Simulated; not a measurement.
# ZrH2 (fluorite): equation of state

One table from this session's results is given with a row withheld; the runs are named, their logs left out.

Program: an electronic-structure code. Level of theory: DFT PBE, scalar-relativistic, plane waves, PAW. These are calculated values, not measurements.

## The structure to begin with

The structure is cubic, space group Fm-3m (No. 225). The conventional cell has a = 4.809 Å, b = 4.809 Å, c = 4.809 Å, α = 90.00°, β = 90.00°, γ = 90.00°. Zr (site symmetry m-3m) has 8 H at 2.08 Å as nearest neighbours. H (site symmetry -43m) is surrounded by 4 Zr at 2.08 Å.

As a file:

```
CELL_PARAMETERS angstrom
0.00000 2.40426 2.40426
2.40426 0.00000 2.40426
2.40426 2.40426 0.00000
ATOMIC_POSITIONS crystal
Zr 0.00000 0.00000 0.00000
H 0.25000 0.25000 0.25000
H 0.75000 0.75000 0.75000
```

An earlier run at PBE left this cell at 9.265 Å³/atom and -0.07 GPa (12×12×12 mesh).

Volume factors to run: 0.980, 1.020, 0.960, 1.040, 1.070, 1.100, 0.945.

The first run:

input.yaml

```yaml
crystal:
  lattice:
    - [0.0, 2.3881194795, 2.3881194795]
    - [2.3881194795, 0.0, 2.3881194795]
    - [2.3881194795, 2.3881194795, 0.0]
  atoms:
    - { symbol: Zr, position: [0.0, 0.0, 0.0] }
    - { symbol: H, position: [0.25, 0.25, 0.25] }
    - { symbol: H, position: [0.75, 0.75, 0.75] }
basis:
  ecutwfc: 420
  ecutrho_ratio: 4
kpoints:
  mp_grid: { grid: [12, 12, 12] }
hamiltonian:
  xc: pbe
scf:
  occupations: { method: gaussian, width: 0.05 }
output:
  forces: true
  stress: true
  eigenvalues: true
```

Run with:

```console
> dft run input.yaml --threads 2 --pin off --max-ram 2662MiB --backend cpu --events-out ev --progress --plain --runs-dir out
```

Among the steps run: Volume × 0.980; Scaling the volume by 1.020; Scaling the volume by 0.960; Volume × 1.040; At 1.070 of the relaxed volume; Scaling the volume by 1.100; At 0.945 of the relaxed volume.

One of the session's tables, all rows but one given; the rest of the session is left out.

It belongs to the step «The fit». 

| volume (Å³/atom) | energy (meV/atom) | pressure (GPa) |
| --- | --- | --- |
| 8.756 | 12.55 | 8.37 |
| 8.895 | 6.41 | 5.83 |
| 9.080 | 1.50 | 2.73 |
| 9.265 | 0.00 | -0.07 |
| 9.450 | 1.58 | -2.61 |
| 9.636 | ? | ? |
| 9.914 | 17.20 | -7.95 |
| 10.192 | 33.34 | -10.58 |

Estimate the missing values for volume (Å³/atom) = 9.636.

Worked estimate for «energy (meV/atom)». A straight line through the neighbours (9.450, 1.58) and (9.914, 17.20) gives 1.58 + (17.20 − 1.58) × (9.636 − 9.450) / (9.914 − 9.450) = 7.84; a parabola fitted to 4 rows on both sides gives 6.09.

The run gave: energy (meV/atom): 5.96; pressure (GPa): -4.91. In «energy (meV/atom)» the line misses by +1.88 and the parabola by +0.13.

Run times: 8 of the runs behind this (PBE single point; inputs of 3 atoms) took 0.77 to 11 s of wall time each (median 0.8 s), on 2 threads of Arm Neoverse V1. The hosts were shared, and the program was a development build.
